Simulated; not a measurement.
Method: DFT PBE, scalar-relativistic, plane waves, PAW. All cells share a 420 eV cutoff and Γ-centred k meshes spaced about 0.3 Å⁻¹ or finer (0.25 for metals, 2π included). These runs have no spin polarisation.

Temperature and zero-point effects are left out.

Compare these two cells of Ga₂MoO₄, each relaxed at this level.

A.

```
Ga Mo O
1.0
     3.33204   -4.74002    0.00000
     3.33204    4.74002    0.00000
     0.00000    0.00000    7.84542
Ga Mo O
4 2 8
Direct
  0.71169 0.28831 0.25000
  0.28831 0.71169 0.75000
  0.00000 0.00000 0.00000
  0.00000 0.00000 0.50000
  0.60252 0.39748 0.75000
  0.39748 0.60252 0.25000
  0.70770 0.29230 0.93544
  0.70770 0.29230 0.56456
  0.27118 0.31703 0.75000
  0.68297 0.72882 0.75000
  0.29230 0.70770 0.43544
  0.29230 0.70770 0.06456
  0.72882 0.68297 0.25000
  0.31703 0.27118 0.25000
```

B.

```
Ga Mo O
1.0
     0.00000    4.90305    4.90305
     4.90305    0.00000    4.90305
     4.90305    4.90305    0.00000
Ga Mo O
4 2 8
Direct
  0.62500 0.12500 0.12500
  0.12500 0.62500 0.12500
  0.12500 0.12500 0.62500
  0.12500 0.12500 0.12500
  0.75000 0.75000 0.75000
  0.50000 0.50000 0.50000
  0.43405 0.85532 0.85532
  0.85532 0.85532 0.43405
  0.85532 0.43405 0.85532
  0.85532 0.85532 0.85532
  0.81595 0.39468 0.39468
  0.39468 0.39468 0.81595
  0.39468 0.81595 0.39468
  0.39468 0.39468 0.39468
```

Question: Which form is favoured at zero pressure, and by what margin per atom?

Answer: A is lower, by 22 meV/atom. A has space group Cmcm (No. 63), 17.7 Å³/atom and a gap of 1.51 eV on its mesh; B has space group Fd-3m (No. 227), 16.8 Å³/atom and a gap of 1.82 eV. Counting O atoms around Ga and Mo (those within 1.25 times the shortest such distance or 1.15 times the sum of covalent radii, 1.27 where that leaves under three; a plus sign parts nearer from farther groups; the shortest distance is added where it exceeds 1.18 times the sum of covalent radii; a slash parts the counts of unlike sites), A has Ga 2+2 from 2.3 Å/6 from 2.8 Å, Mo 4 and B has Ga 6 from 2.7 Å, Mo 4. The lower one is the more open, so pressure narrows the difference. Both come from trial cells of a structure search, whose lowest cell (P-3m1, 13.0 Å³/atom) lies 35 meV/atom below the lower of the two.

Kohn–Sham gaps at this level usually fall short of measured ones. Trial moments fell under 0.15 μB along the way in Fd-3m; another start might hold them. Cells relaxed within their symmetry can be saddle points. Some candidate types were left out of the draw beforehand, so a known form may be missing.

Run times: 4 of the runs behind this (PBE cell relaxation; inputs of 7 to 14 atoms) took 62 s to 12 min of wall time each, on one thread of Intel Xeon Platinum 8259CL (Skylake/Cascade Lake). Launch command: `dft run input.yaml --threads 1 --pin off --max-ram 2560MiB --backend cpu --events-out ev --progress --plain --runs-dir out`. The hosts were shared, so the times are rough. The program was a development build.
